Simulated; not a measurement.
**Si (hcp type): a single-point run**

Wanted: a converged single-point run for Si (hcp type), and a check of what comes out. The structure is shown as the input types it.

Method: DFT, PBE, PAW with the program's default frozen-core files, scalar-relativistic.

### 1 The structure to begin with

It takes space group P6_3/mmc (No. 194, hexagonal). The conventional cell has a = 2.259 Å, b = 2.259 Å, c = 3.767 Å, α = 90.00°, β = 90.00°, γ = 120.00°. Si (site symmetry -6m2) has 12 Si at 2.26 to 2.29 Å as nearest neighbours.

As a file:

```
CELL_PARAMETERS angstrom
2.25873 0.00000 0.00000
-1.12937 1.95612 0.00000
0.00000 0.00000 3.76729
ATOMIC_POSITIONS crystal
Si 0.33333 0.66667 0.25000
Si 0.66667 0.33333 0.75000
```

### 2 Running it

File input.yaml:

```yaml
crystal:
  lattice:
    - [2.2587337466, 0.0, 0.0]
    - [-1.1293668733, 1.956120805, 0.0]
    - [0.0, 0.0, 3.7672926995]
  atoms:
    - { symbol: Si, position: [0.3333333333, 0.6666666667, 0.25] }
    - { symbol: Si, position: [0.6666666667, 0.3333333333, 0.75] }
kpoints:
  mp_grid: { grid: [17, 17, 9] }
scf:
  occupations: { method: fermi_dirac, width: 0.08 }
  max_iter: 1
hamiltonian:
  xc: pbe
  pseudopotentials: { kind: paw }
output:
  forces: true
  stress: true
  eigenvalues: true
  populations: true
```

Launch:

```sh
> dft run input.yaml --threads 1 --pin off --max-ram 2048MiB --backend cpu --events-out ev --progress --plain --runs-dir out
```

Output:

```text
Engine: dft
Pseudopotentials: kind: paw
Pseudopotential: Si, paw, valence charge 4, recommended cutoff 420 eV (normal)
Functional definition: PBE
  parameter kappa = 0.804
  parameter beta = 0.06672455060314922
  exchange = pbe_x(kappa = kappa, mu = beta*pi^2/3)
  correlation = pbe_c(beta = beta)
Crystal: 2 atoms, lattice volume = 16.645 Å³
Basis set: ecut = 420 eV, 313 PW (Γ), exchange–correlation on 32×32×54 points (8 copies of the dense FFT grid, shifted against one another)
Bands: 8, of which v1, the nominal top of the filled ones, is band 4 counted from 1 (3 counted from 0)
Symmetry: 24 space group operations
Space group: P63/mmc (ITA 194), of the structure as read, at distance tolerance 2.6e-5 Å
k-points: 165 of 2601
Non-local potential: Si, projectors of the file, l = 0: 2, l = 1: 2, l = 2: 2
PAW form: soft (Blöchl's): semilocal exchange-correlation on the pseudo side does not see the compensation charge
PAW one-centre angular grid: Si, 110 points (default); XC on 64 Gauss nodes
Initial density: superposition of atomic densities (neutral atoms: chi_scale 0, normalization atom), corrected by the library's trained network
Initial wavefunctions: pseudopotential atomic-orbital guess
Functional: x = pbe(κ = 0.804, μ = 0.2195149727645171), c = pbe(β = 0.06672455060314922)
SCF iter   1: F=—  HF=-1266.851462 eV  |F-HF|=—  |Δ(HF+E_count)|=         —  Δρ=9.30e-3  dr2=1.01e-2  ethr=1.77e-3  ⟨swp⟩=4.0  Hψ=19246  notcnv=0
preconditioner: auto → none  [metal: Δε(μ)=0.019 eV  Ē_g=14.600 eV  σ=0.080 eV  W_gap=0.06  n_scr=2 (ndim 8)  ℏωp=25.7 eV  f_vac=0.000  D(μ)=0.62/eV (n_scr^D=2)  sad-step TF]
Error: did not converge after 1 iterations: dr2 = 1.01e-2 (threshold 1.00e-7), under the density mixer `msr1`, which `scf.mixing.algorithm: auto` chose by the deck's other keys (type `scf.mixing.algorithm: msr1` to keep it); raise `scf.max_iter`, which need not help a stalled SCF, or adjust the mixing (`scf.mixing`) or, under a smearing, its width (`scf.occupations.width`, in either direction: another width is another result); this SCF holds its density and magnetisation to the symmetry operations that it keeps, and cannot end on a state that breaks one of them: if the state sought breaks one, re-run with `crystal.symmetry.detect: false`, without `crystal.symmetry.time_reversal: true`, on a non-collinear deck whose state breaks time reversal, with `crystal.symmetry.time_reversal: false` beside it (there exact exchange or a DFT+U term alone can polarise the run; a magnetic state wants starting moments), where the deck allows it (that run may end on another state, and need not converge either); this run sums exchange and correlation on more points than the dense box has (`basis.xc_grid`), where a deck that converges on the dense box may not converge: try another level (where the key is left out runs that use forces, runs that use the stress, dielectric runs by a finite field, finite-displacement phonons, runs of phonons.displacement_patterns under a GGA or a meta-GGA, phonons by method: dfpt, dielectric runs by the response, runs on support functions, runs on PAW files under a meta-GGA or a hybrid on one, runs at kind: all_electron or under a hybrid on a GGA, runs under a text's formulas of a gradient, and runs on PAW files that evaluate rPW86 or Becke's exchange or LYP's correlation can take a finer level, which can go by the root key accuracy; a number is taken as typed), or, where it is served, `1`, the dense box, on which forces and the stress change with where the atoms sit on the grid; a lower level also moves a field's Born charges, by the response (dielectric, § Limitations, in the input reference) or by a finite field; under a meta-GGA, try another mixer (`scf.mixing.algorithm: anderson` or `broyden`); mind that the stability of the state on which such a run converges can go unchecked at the default of `scf.lower_state_search`; see `basis.xc_grid`, Limitations — the other mixer that `auto` picks from is left to try (`scf.mixing.algorithm: broyden`); it can need more iterations, either can converge an SCF that the other leaves open, and the two can end on different states; the input reference at `scf.mixing.algorithm` says more, and from which start to try it
```

Run time: 0.81 s. Hardware: 1 thread of Arm Neoverse V2, shared host; peak memory 0.25 GiB.

### 3 Diagnosis

No self-consistency after 1 cycle. The density residual dr2 stood at 0.0101 eV (threshold 1.0e-7). Nothing that it prints is a result.

The suspect setting: scf.max_iter is 1. The limit on iterations ended the loop before it was done.

Fix: delete scf.max_iter (the default then holds).

### 4 The mended run

input.yaml, as its differences from that of step 2:

```diff
@@ -12,3 +12,2 @@
   occupations: { method: fermi_dirac, width: 0.08 }
-  max_iter: 1
 hamiltonian:
```

Launch:

```sh
> dft run input.yaml --threads 1 --pin off --max-ram 2048MiB --backend cpu --events-out ev --progress --plain --runs-dir out
```

The main lines of its log:

```text
[...]
Basis set: ecut = 420 eV, 313 PW (Γ), exchange–correlation on 32×32×54 points (8 copies of the dense FFT grid, shifted against one another)
[...]
k-points: 165 of 2601
[...]
SCF iter   1: F=—  HF=-1266.851360 eV  |F-HF|=—  |Δ(HF+E_count)|=         —  Δρ=9.27e-3  dr2=1.00e-2  ethr=1.77e-3  ⟨swp⟩=6.0  Hψ=11222  notcnv=0
preconditioner: auto → none  [metal: Δε(μ)=0.019 eV  Ē_g=14.600 eV  σ=0.080 eV  W_gap=0.06  n_scr=2 (ndim 8)  ℏωp=25.7 eV  f_vac=0.000  D(μ)=0.62/eV (n_scr^D=2)  sad-step TF]
SCF iter   2: F=—  HF=-1266.848979 eV  |F-HF|=—  |Δ(HF+E_count)|=   2.38e-3  Δρ=5.67e-3  dr2=3.81e-3  ethr=1.25e-4  ⟨swp⟩=1.1  Hψ=2670  notcnv=0  defer=6
[...]
SCF iter   5: F=-1266.847462 eV  HF=-1266.847462 eV  |F-HF|=3.57e-11  |Δ(HF+E_count)|=   1.05e-8  Δρ=1.49e-6  dr2=1.38e-10  ethr=1.52e-10  ⟨swp⟩=1.2  Hψ=1393  notcnv=0  defer=6
SCF iter   6: F=-1266.847462 eV  HF=-1266.847462 eV  |F-HF|=1.59e-12  |Δ(HF+E_count)|=  7.28e-11  Δρ=1.33e-7  dr2=1.85e-12  ethr=1.72e-12  ⟨swp⟩=2.5  Hψ=5140  notcnv=0
[...]
SCF converged after 6 iterations
Free energy (F): -1266.847462 eV
[...]
E sigma→0 (E₀):  -1266.841049 eV
[...]
Fermi energy:    20.037716 eV
[...]
  P = ⅓ Tr σ = 165.5499 GPa (1655.499 kbar)
[...]
```

Run time: 1.8 s. Hardware: 1 thread of Arm Neoverse V2, shared host; peak memory 0.28 GiB.

Both runs on one scale. The quantity is the density residual dr2, in eV.

| cycle | first try | second try |
| --- | --- | --- |
| 1 | 0.0101 | 0.01 |
| 2 | - | 0.00381 |
| 3 | - | 8.5e-7 |
| 4 | - | 1.2e-8 |
| 5 | - | 1.4e-10 |
| 6 | - | 1.8e-12 |

### 5 Results

| quantity | value |
| --- | --- |
| first try | not converged, 1 SCF cycle |
| cause | too low a cap on iterations |
| second try | converged, 6 SCF cycles |
| energy (zero set by the potentials) | -1266.8475 eV |
| pressure | 165.55 GPa |
| gap on the mesh | none (metal on this mesh) |
| largest force | 0.000 eV/Å |

What this shows: The second try converges in 6 SCF cycles. The structure is not at rest: the sound run finds 166 GPa, so these are no properties of the relaxed crystal. 
